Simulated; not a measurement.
A relaxed cell of SnGe3Te4 is given with its symmetry left out. The cell was found from a structure generator's guess, not taken from experiment.

Theory: DFT PBE, scalar-relativistic, plane waves, PAW. Cutoff 420 eV, Γ-centred mesh, Gaussian smearing, no spin polarisation.

```
CELL_PARAMETERS angstrom
4.30658 2.48641 3.72678
-4.30658 2.48641 3.72678
0.00000 -4.97281 3.72678
ATOMIC_POSITIONS crystal
Sn 0.00152 0.00152 0.00152
Ge 0.02025 0.52035 0.52035
Ge 0.52035 0.52035 0.02025
Ge 0.52035 0.02025 0.52035
Te 0.48966 0.98093 0.98093
Te 0.48318 0.48318 0.48318
Te 0.98093 0.98093 0.48966
Te 0.98093 0.48966 0.98093
```

Energies over the elements count from the elements' standard structures at the same level, with no fitted energy shifts. The references include grey tin.

Task: Find its symmetry and describe it.

Result: R3m (No. 160), with Sn and Ge ordered on rock salt sites. Conventional cell: a = 8.613 Å, c = 11.180 Å. Around Sn lie 6 Te at 3.03–3.20 Å; around Ge lie 3 Te at 2.86–2.88 Å and 3 Te at 3.37–3.38 Å; around Te on a site of symmetry m lie 2 Ge at 2.86 Å, 2 Sn at 3.03–3.20 Å and 2 Ge at 3.38 Å; Te on a site of symmetry 3m is surrounded by 3 Ge at 2.88 Å and 3 Ge at 3.37 Å.

Task: What is its formation energy per atom?

Result: −0.124 eV/atom. Whether it is stable depends on the other phases of the system, which aren't compared here.

Task: Is it a metal?

Result: No, the gap on the 6×6×6 mesh is 0.13 eV.

The last run used a 6×6×6 mesh for its 8-atom cell and Gaussian smearing of 0.01 eV. These runs have no spin–orbit coupling, which can matter for Te. Kohn–Sham gaps at this level usually fall short of measured ones. The missing spin–orbit coupling can work the other way here. The reference form of Te is held partly by dispersion forces, which this level lacks. Small gaps are read on the mesh alone, and bands can cross between its points. This cell was reached by moving the atoms of another relaxed cell at random and relaxing again, last within the group found; it had no such test of its own.

Wall time of the runs with 8 atoms in the input, where recorded: PBE single point, 1.6 s; PBE cell relaxation (2 runs), 16 to 32 s each. They ran on 4 threads of Intel Xeon 6975P-C (Granite Rapids). Launch command: `dft run input.yaml --threads 4 --pin off --max-ram 8192MiB --backend cpu --events-out ev --progress --plain --runs-dir out`. This isn't a like-for-like benchmark. The hosts were shared, and the program was a development build.
